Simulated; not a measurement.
Computed with an electronic-structure code, DFT PBE, scalar-relativistic, plane waves, PAW. All cells share a 420 eV cutoff and Γ-centred k meshes spaced at most about 0.3 Å⁻¹ (about 0.25 or finer for metals, 2π included). No spin polarisation in the final relaxations.

These are static total energies at zero pressure. All come from trial cells, and lower structures may exist.

Question: Which of these relaxed structures of TiW₂N₃ is the lowest in energy?
A. Space group P-6m2 (No. 187), hexagonal, a = 2.879 Å, c = 8.473 Å. Ti is surrounded by 6 N at 2.20 Å, 2 W at 2.80 Å and 6 Ti at 2.88 Å; around W lie 6 N at 2.14–2.20 Å, 1 Ti at 2.80 Å and 7 W at 2.87–2.88 Å; N on a site of symmetry 3m is surrounded by 3 W at 2.14 Å and 3 Ti at 2.20 Å; around N on a site of symmetry -6m2 lie 6 W at 2.20 Å.
B. Space group R32 (No. 155), trigonal, a = 4.968 Å, c = 8.442 Å. Around Ti lie 6 N at 2.17 Å and 8 W at 2.79–2.87 Å; W is surrounded by 6 N at 2.16–2.19 Å, 4 Ti at 2.79–2.87 Å and 4 W at 2.85–2.87 Å; around N lie 4 W at 2.16–2.19 Å and 2 Ti at 2.17 Å.
C. Space group P-3m1 (No. 164), trigonal, a = 2.961 Å, c = 7.915 Å. Ti has 6 N at 2.09 Å, 6 Ti at 2.96 Å and 6 W at 3.03 Å; W is surrounded by 6 N at 2.15–2.24 Å, 6 W at 2.96 Å and 3 Ti at 3.03 Å; around N on a site of symmetry 3m lie 3 Ti at 2.09 Å and 3 W at 2.15 Å; N on a site of symmetry -3m is surrounded by 6 W at 2.24 Å.

Answer: B. It has Ti and W ordered on tungsten carbide sites, space group R32 (No. 155); the next, A, with Ti and W ordered on tungsten carbide sites, space group P-6m2 (No. 187), lies 89 meV/atom higher. Counting N atoms around Ti and W (those within 1.25 times the shortest such distance or 1.15 times the sum of covalent radii, 1.27 where that leaves under three), the lowest and the next both have Ti 6, W 6.

These runs have no spin–orbit coupling, which can matter for W. Cells relaxed within their symmetry can be saddle points. Some candidate types were left out of the draw beforehand, so a known form may be missing.

Time and hardware: 3 of the runs behind this (PBE cell relaxation; inputs of 6 atoms) took 1.9 to 6 min of wall time each, on one thread of Intel Xeon at 2.5 GHz (Skylake/Cascade Lake). Launch command: `dft run input.yaml --threads 1 --pin off --max-ram 2560MiB --backend cpu --events-out ev --progress --plain --runs-dir out`. The hosts were shared, so the times are rough. The program was a development build.
